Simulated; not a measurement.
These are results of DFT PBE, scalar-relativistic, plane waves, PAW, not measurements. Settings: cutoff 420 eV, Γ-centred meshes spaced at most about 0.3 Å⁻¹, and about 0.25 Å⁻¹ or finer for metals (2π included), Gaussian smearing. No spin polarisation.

Temperature and zero-point effects are left out.

Question: Which of these relaxed structures of SiPbS₃ is the lowest in energy?
A.

```
Si Pb S
1.0
     4.65143    0.00000    0.00000
     0.00000    4.65143    0.00000
     0.00000    0.00000    4.65143
Si Pb S
1 1 3
Direct
  0.00000 0.00000 0.00000
  0.50000 0.50000 0.50000
  0.00000 0.00000 0.50000
  0.50000 0.00000 0.00000
  0.00000 0.50000 0.00000
```

B.

```
Si Pb S
1.0
     3.35590    1.93753    5.14779
    -3.35590    1.93753    5.14779
     0.00000   -3.87506    5.14779
Si Pb S
2 2 6
Direct
  0.00000 0.00000 0.00000
  0.50000 0.50000 0.50000
  0.25000 0.25000 0.25000
  0.75000 0.75000 0.75000
  0.67894 0.82106 0.25000
  0.25000 0.67894 0.82106
  0.82106 0.25000 0.67894
  0.32106 0.17894 0.75000
  0.75000 0.32106 0.17894
  0.17894 0.75000 0.32106
```

Answer: B. The other, A, lies 100 meV/atom higher. Forms: B R-3c; A cubic perovskite type, Pm-3m. Counting S atoms around Pb and Si (those within 1.25 times the shortest such distance or 1.15 times the sum of covalent radii, 1.27 where that leaves under three; a plus sign parts nearer from farther groups; the shortest distance is added where it exceeds 1.18 times the sum of covalent radii): B has Si 6, Pb 3+6; A has Si 6, Pb 12 from 3.3 Å. Both come from invented guesses. The lowest form computed isn't among them: it has space group Pm (No. 6), 27.3 Å³/atom and lies 273 meV/atom below the best shown.

These runs have no spin–orbit coupling, which can matter for Pb. Cells relaxed within their symmetry can be saddle points. Some candidate types were left out of the draw beforehand, so a known form may be missing.
